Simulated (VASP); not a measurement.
# PbS: energy along a vibration (SMASS = -2)

PbS, P4mm (no. 99), 2 atoms in the cell. LDA, energy along a line of displacements; PAW potentials Pb_d, S (LDA set).

Mode: optical mode at Gamma along x; Step along the mode (Å): 0.01.

## Input

INCAR:
```
  ALGO = Normal
  EDIFF = 1E-8
  ENCUT = 390
  GGA = CA
  IBRION = 0
  ISMEAR = 0
  ISYM = 0
  KPAR = 2
  LASPH = T
  LCHARG = F
  LREAL = F
  LWAVE = F
  NELMIN = 4
  NSW = 9
  POTIM = 1
  PREC = Accurate
  SIGMA = 0.03
  SMASS = -2
```

KPOINTS:
```
Automatic mesh
0
Gamma
  7 7 7
  0 0 0
```

POSCAR:
```
PbS
1.0
    3.6536590000      0.0000000000      0.0000000000
    0.0000000000      3.6536590000      0.0000000000
    0.0000000000      0.0000000000      3.6536590000
Pb S
1 1
Direct
   -0.0014669841      0.0000000000      0.0000000000
    0.5094809451      0.5000000000      0.5000000000

    0.0013399649   0.0000000000   0.0000000000
   -0.0086600351   0.0000000000   0.0000000000
```

Commands:
```
cat potpaw_LDA.64/Pb_d/POTCAR potpaw_LDA.64/S/POTCAR > POTCAR
mpirun -np 2 vasp_std > vasp.out
```

## Result

- Harmonic frequency (THz, negative if unstable): -3.52
- Force constant (eV/Å²): -1.41
- Cubic term (eV/Å³): 0.0
- Quartic term (eV/Å⁴): -8

Energy along the mode:

| Displacement (Å) | Energy (meV) |
|---|---|
| -0.040 | 0.000 |
| -0.030 | 0.505 |
| -0.020 | 0.861 |
| -0.010 | 1.073 |
| 0.000 | 1.144 |
| 0.010 | 1.073 |
| 0.020 | 0.862 |
| 0.030 | 0.505 |
| 0.040 | 0.000 |

OSZICAR:
```
N       E                     dE             d eps       ncg     rms          rms(c)
DAV:   1     0.142872355612E+03    0.14287E+03   -0.84626E+03  4850   0.124E+03
DAV:   2     0.103206082617E+01   -0.14184E+03   -0.13872E+03  5110   0.328E+02
DAV:   3    -0.987312131397E+01   -0.10905E+02   -0.10637E+02  6234   0.967E+01
DAV:   4    -0.101152341122E+02   -0.24211E+00   -0.24197E+00  5612   0.168E+01
DAV:   5    -0.101242219732E+02   -0.89879E-02   -0.89877E-02  6912   0.303E+00    0.419E+00
DAV:   6    -0.951234149548E+01    0.61188E+00   -0.18795E+00  7262   0.109E+01    0.311E+00
DAV:   7    -0.950307231807E+01    0.92692E-02   -0.13384E-01  5332   0.208E+00    0.167E+00
DAV:   8    -0.950920284378E+01   -0.61305E-02   -0.90726E-02  5500   0.218E+00    0.511E-01
DAV:   9    -0.949453040609E+01    0.14672E-01   -0.61346E-02  7266   0.160E+00    0.220E-01
DAV:  10    -0.949418739455E+01    0.34301E-03   -0.23336E-03  5338   0.328E-01    0.756E-02
DAV:  11    -0.949415735639E+01    0.30038E-04   -0.18146E-04  6346   0.128E-01    0.389E-02
DAV:  12    -0.949410971583E+01    0.47641E-04   -0.19318E-04  7150   0.860E-02    0.122E-02
[... left out ...]
      7 T=  1113. E= -.93493443E+01 F= -.94932448E+01 E0= -.94922070E+01  EK= 0.14390E+00 SP= 0.00E+00 SK= 0.00E+00
      8 T=  1113. E= -.93497005E+01 F= -.94936010E+01 E0= -.94925686E+01  EK= 0.14390E+00 SP= 0.00E+00 SK= 0.00E+00
[... last step whole ...]
       N       E                     dE             d eps       ncg     rms          rms(c)
DAV:   1    -0.949410619268E+01   -0.50520E-03   -0.12395E-02  6482   0.508E-01    0.404E-04
DAV:   2    -0.949410625927E+01   -0.66590E-07   -0.91403E-07  4912   0.227E-03    0.293E-04
DAV:   3    -0.949410626149E+01   -0.22267E-08   -0.25957E-08  2860   0.452E-04    0.138E-04
DAV:   4    -0.949410626150E+01   -0.86402E-11   -0.34303E-10  2660   0.200E-04
      9 T=  1113. E= -.93502057E+01 F= -.94941063E+01 E0= -.94930847E+01  EK= 0.14390E+00 SP= 0.00E+00 SK= 0.00E+00
```

Limits: NELMIN = 4 forces that many electronic steps, so a loose EDIFF looks better here than it is.

VASP 6.6.1 took 60 s on 2 cores (Intel Xeon Platinum 8259CL @ 2.50GHz (Skylake/Cascade Lake)), a shared host.
